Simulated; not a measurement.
# ZrAs (P6mm): further runs

One crystal, ZrAs, is run at these levels: LDA; tasks: phonons, elastic constants.

All numbers are computed with an electronic-structure code; they aren't measurements. Logs are shortened: lines on timing, memory, paths and dates and some standing lists are left out, and cuts for length are marked.

## Step 1: The structure

Symmetry: P6mm, No. 183, hexagonal system. The conventional cell has a = 2.949 Å, b = 2.949 Å, c = 5.810 Å, α = 90.00°, β = 90.00°, γ = 120.00°. Around Zr (site symmetry 6mm) lie 1 As at 2.34 Å. As (site symmetry 6mm) has 1 Zr at 2.34 Å as nearest neighbours.

The cell was built by a generator and needn't be a form met in nature.

## Step 2: Phonons, LDA

The input, input.yaml:

```yaml
crystal:
  lattice:
    - [2.9485508, 0.0, 0.0]
    - [-1.4742754, 2.5535199, 0.0]
    - [0.0, 0.0, 5.81008227]
  atoms:
    - { symbol: Zr, position: [0.0, 0.0, 0.38862889] }
    - { symbol: As, position: [0.0, 0.0, 0.98608461] }
hamiltonian:
  xc: lda
  pseudopotentials: { kind: paw }
kpoints:
  mp_grid: { grid: [7, 7, 4] }
scf:
  occupations: { method: fermi_dirac, width: 0.05 }
phonons:
  method: dfpt
```

Potentials or basis: built-in PAW.

Command:

```console
$ dft run input.yaml --threads 2 --pin off --max-ram 5632MiB --backend cpu --events-out ev --progress --plain --runs-dir out
```

Log:

```text
Warning: RAYON_NUM_THREADS=2 ignored (pool sized by the plan → 2); use --threads N
zone centre: on kpoints.mp_grid the ground state, and the responses unless they are solved on pairs of k-points, stand on 48 of the mesh's 196 k-points, reduced under 4 symmetry operations, with k and −k counted as one. Each operation leaves every solved displacement unchanged or reverses it
Engine: dft, x86_64-unknown-linux-gnu
Pseudopotentials: kind: paw
Pseudopotential: Zr, paw, valence charge 12, recommended cutoff 420 eV (normal), Zr.paw
Pseudopotential: As, paw, valence charge 15, recommended cutoff 420 eV (normal), As.paw
Functional definition: SPW92
  exchange = slater_x
  correlation = pw_c
Crystal: 2 atoms, lattice volume = 43.745 Å³
Basis set: ecut = 420 eV, 835 PW (Γ), exchange–correlation on 40×40×80 points (8 copies of the dense FFT grid, shifted against one another)
Bands: 18, of which v1, the nominal top of the filled ones, is band 14 counted from 1 (13 counted from 0)
Symmetry: 12 space group operations
k-points: 48 of 196 (irreducible under 4 space group operations, time reversal used)
Non-local potential: Zr, projectors of the file, l = 0: 3, l = 1: 2, l = 2: 2, l = 3: 2
Non-local potential: As, projectors of the file, l = 0: 2, l = 1: 2, l = 2: 3, l = 3: 1
PAW form: soft (Blöchl's): semilocal exchange-correlation on the pseudo side does not see the compensation charge
PAW frozen core: Zr, regenerated for the run's functional, and the local potential with it (the file was generated under x = pbe(κ = 0.804, μ = 0.2195149727645171), c = pbe(β = 0.06672455060314922))
PAW frozen core: As, regenerated for the run's functional, and the local potential with it (the file was generated under x = pbe(κ = 0.804, μ = 0.2195149727645171), c = pbe(β = 0.06672455060314922))
PAW one-centre angular grid: Zr, 590 points (default); XC on 64 Gauss nodes
PAW one-centre angular grid: As, 590 points (default); XC on 64 Gauss nodes
Initial density: superposition of atomic densities (neutral atoms: chi_scale 0, normalization atom), corrected by the library's trained network
Initial wavefunctions: pseudopotential atomic-orbital guess
Functional: x = slater, c = lda
SCF iter   1: F=—  HF=-8849.684496 eV  |F-HF|=—  |Δ(HF+E_count)|=         —  Δρ=8.54e-3  dr2=7.73e-2  ethr=1.77e-3  ⟨swp⟩=5.4  Hψ=3844  notcnv=0
preconditioner: auto → Kerker (q_TF=auto, 2.517 Å⁻¹)  [metal: Δε(μ)=0.108 eV  Ē_g=6.707 eV  σ=0.050 eV  W_gap=0.45  n_scr=10 (ndim 8)  ℏωp=16.8 eV  f_vac=0.000  D(μ)=2.69/eV (n_scr^D=36)]
SCF iter   2: F=—  HF=-8849.675952 eV  |F-HF|=—  |Δ(HF+E_count)|=   8.54e-3  Δρ=3.80e-3  dr2=7.41e-3  ethr=2.86e-4  ⟨swp⟩=1.5  Hψ=1283  notcnv=0  defer=3
SCF iter   3: F=—  HF=-8849.674822 eV  |F-HF|=—  |Δ(HF+E_count)|=   1.13e-3  Δρ=1.28e-3  dr2=8.68e-4  ethr=2.75e-5  ⟨swp⟩=2.2  Hψ=1440  notcnv=0  defer=3
SCF iter   4: F=—  HF=-8849.674699 eV  |F-HF|=—  |Δ(HF+E_count)|=   1.23e-4  Δρ=4.20e-4  dr2=1.08e-4  ethr=3.22e-6  ⟨swp⟩=2.0  Hψ=1403  notcnv=0  defer=3
SCF iter   5: F=—  HF=-8849.674677 eV  |F-HF|=—  |Δ(HF+E_count)|=   2.22e-5  Δρ=1.63e-4  dr2=1.62e-5  ethr=4.00e-7  ⟨swp⟩=2.1  Hψ=1355  notcnv=0  defer=3
SCF iter   6: F=—  HF=-8849.674677 eV  |F-HF|=—  |Δ(HF+E_count)|=   5.32e-7  Δρ=3.56e-5  dr2=1.42e-6  ethr=6.01e-8  ⟨swp⟩=2.6  Hψ=1404  notcnv=0  defer=3
SCF iter   7: F=—  HF=-8849.674677 eV  |F-HF|=—  |Δ(HF+E_count)|=   1.69e-8  Δρ=8.54e-6  dr2=1.04e-7  ethr=5.26e-9  ⟨swp⟩=1.9  Hψ=966  notcnv=0  defer=3
SCF iter   8: F=—  HF=-8849.674677 eV  |F-HF|=—  |Δ(HF+E_count)|=   2.07e-8  Δρ=2.60e-6  dr2=5.43e-9  ethr=3.84e-10  ⟨swp⟩=2.0  Hψ=1007  notcnv=0  defer=3
SCF iter   9: F=—  HF=-8849.674677 eV  |F-HF|=—  |Δ(HF+E_count)|=   1.10e-9  Δρ=6.39e-7  dr2=3.02e-10  ethr=2.01e-11  ⟨swp⟩=2.2  Hψ=1230  notcnv=0  defer=3
SCF iter  10: F=—  HF=-8849.674677 eV  |F-HF|=—  |Δ(HF+E_count)|=  6.73e-11  Δρ=1.20e-7  dr2=1.16e-11  ethr=1.12e-12  ⟨swp⟩=2.0  Hψ=1410  notcnv=0  defer=3
SCF iter  11: F=-8849.674677 eV  HF=-8849.674677 eV  |F-HF|=0.00e0  |Δ(HF+E_count)|=  3.64e-12  Δρ=2.92e-8  dr2=4.37e-13  ethr=1.00e-12  ⟨swp⟩=5.2  Hψ=3173  notcnv=0
SCF 1 converged in 11 iterations: F = -8849.674677 eV  dr2 = 4.37e-13
DFPT response loops at Γ: preconditioner auto → Kerker (q_TF=auto, 2.517 Å⁻¹) (partly filled bands, converged f_vac=0.000); β = 1.00, the filter's whole step (`scf.mixing.beta` (0.50) is not read by the response loops under this deck's `scf.mixing.preconditioner`; to damp them name `kerker` or `kerker_dos`, under which they read `scf.mixing.beta`, and type it under 1.00, their step now; both keys bind the ground state too); Broyden in place of MSR1
SCF converged after 11 iterations
Free energy (F): -8849.674677 eV
Harris-Foulkes:  -8849.674677 eV  (|F-HF|=0.00e0)
Internal energy: -8849.652035 eV  (E = F + TS)
E sigma→0 (E₀):  -8849.663356 eV
Entropy (-TS):   -0.022641 eV (-11.321 meV/atom)
Fermi energy:    12.188360 eV
--- Per-component energies (eV) ---
  E_band       = -320.294190
  E_kinetic    = 442.773198
  E_local      = -2569.175748  (includes V_loc(G=0)·N_el)
  E_nonlocal   = -579.137100
  E_hartree    = 1256.766554
  E_xc         = -241.082293
  E_vxc        = -272.277375  (∫ρ·V_xc dr)
  E_paw        = -4602.721190  (= ΣΔE_a)
  E_vpaw       = 143.989694  (= ΣTr[D̂ρ^β])
  E_aug_tail   = 0.000032  (compensation charges beyond the density's cutoff)
  E_ewald      = -2559.521118
  E_core_change = 2.445631  (= ΣΔE_core)
  E_smearing   = -0.022641  (= −TS)
  E_closure    = 0.000000  (closes the sum)
  Σ components = -8849.674677   (vs F -8849.674677, Δ=0.00e0)
--- Band table (eV; the first three rows and the last of 48) ---
  k-point 0: bands = ["-36.2199", "-23.6457", "-23.6457", "-23.5031", "-23.4900", "-23.4900", "-14.5907", "-13.4873", "-13.4873", "-1.0600", "8.3662", "8.7813", "12.6426", "13.5708", "13.5708", "15.7761", "15.7761", "18.6056"]
  k-point 1: bands = ["-36.2199", "-23.6457", "-23.6457", "-23.5035", "-23.4900", "-23.4900", "-14.5918", "-13.4873", "-13.4873", "-0.9787", "7.3965", "9.1843", "13.5723", "13.5723", "13.6946", "15.6841", "15.6841", "18.8091"]
  k-point 2: bands = ["-36.2198", "-23.6457", "-23.6457", "-23.5040", "-23.4900", "-23.4900", "-14.5929", "-13.4872", "-13.4872", "-0.8934", "6.8234", "9.2838", "13.5738", "13.5738", "14.8292", "15.6008", "15.6008", "19.0101"]
  k-point 47: bands = ["-36.0015", "-23.6444", "-23.6159", "-23.5043", "-23.4953", "-23.4835", "-14.7296", "-14.3500", "-13.9398", "1.7866", "8.4876", "9.5581", "10.7692", "12.1262", "12.7369", "13.4555", "16.0595", "17.9174"]
--- Phonons (Γ-DFPT): 4 representative perturbations + reference, on 48 of 196 k-points (Σ response iterations 12) ---
  k mesh reduced under 4 symmetry operations, with k and −k counted as one. Each operation leaves every solved displacement unchanged or reverses it
  ASR residual: 1.509e-4 → 0.000e0 eV/Å²; symmetrization residual: 1.235e-5 eV/Å²
  ASR residual per site (eV/Å²): 1.51e-4 2.09e-5
  Γ frequencies (cm⁻¹): -142.42 -142.42 0.00 0.00 0.00 347.87
  non-analytic LO–TO correction: not included (Born effective charges unavailable; polar crystals: no LO–TO splitting at Γ)
```

Wall time 5.5 s (2 threads of Intel Xeon 6975P-C (Granite Rapids), shared host); peak memory 0.51 GiB.

What came out:

```yaml
Free_energy: -8849.6747 eV
Band_gap_on_the_k_mesh: none (metal or under the smearing width)
Highest_phonon_frequency_at_Γ: 348 cm⁻¹
Most_unstable_mode: 142i cm⁻¹
```

Levels at points of the mesh, in eV from the Fermi level:
```
            k point  band 11  band 12  band 13  band 14  band 15  band 16  band 17  band 18
 (0.00, 0.00, 0.00)    -3.82    -3.41     0.45     1.38     1.38     3.59     3.59     6.42
(0.00, 0.00, -0.50)    -5.36    -2.90     1.39     1.39     2.64     3.41     3.41     6.82
```

Phonon frequencies in cm⁻¹ (negative: imaginary):
```
              q point          frequencies
(0.000, 0.000, 0.000)  -142 -142 0 0 0 348
```

Caveat: some modes are imaginary; the PAW data sets come from PBE, with cores solved anew for the run's functional, which leaves a small shift of forces and pressure.

## Step 3: Elastic constants, LDA

input.yaml: that of step 2 with these lines changed.

```diff
@@ -15,3 +15,7 @@
   occupations: { method: fermi_dirac, width: 0.05 }
-phonons:
-  method: dfpt
+output:
+  forces: true
+  stress: true
+elastic:
+  mode: relaxed_ion
+  stencil: two_point
```

Potentials or basis: built-in PAW.

Command:

```console
$ dft run input.yaml --threads 2 --pin off --max-ram 5632MiB --backend cpu --events-out ev --progress --plain --runs-dir out
```

Run time: 13 s. Hardware: 2 threads of Intel Xeon 6975P-C (Granite Rapids), shared host; peak memory 0.43 GiB.

The run converged. Its results:

```
Free energy            : -8850.4965 eV
Pressure               : -5.4 GPa
Band gap on the k mesh : none (metal or under the smearing width)
Voigt bulk modulus     : 66 GPa
```

Stress tensor (GPa, compression positive):
```
 -0.02   0.00   0.00
  0.00  -0.02   0.00
  0.00   0.00 -16.21
```

Levels at points of the mesh, in eV from the Fermi level:
```
            k point  band 11  band 12  band 13  band 14  band 15  band 16
 (0.00, 0.00, 0.00)    -4.20    -3.67     0.82     1.36     1.36     4.41
(0.00, 0.00, -0.50)    -5.86    -2.87     1.36     1.36     3.13     3.95
```

Elastic tensor in Voigt notation (GPa, in the Cartesian axes of the cell as first typed):
```
 37 121  56   0   0   0
121  37  56   0   0   0
 40  40  84   0   0   0
  0   0   0 -58   0   0
  0   0   0   0 -58   0
  0   0   0   0   0 -42
```

Caveat: the cell is more than 3 GPa from zero pressure, which shifts response properties; the elastic tensor has a negative eigenvalue, so either the cell is unstable as it stands or the mesh is too thin; the PAW data sets come from PBE, with cores solved anew for the run's functional, which leaves a small shift of forces and pressure.
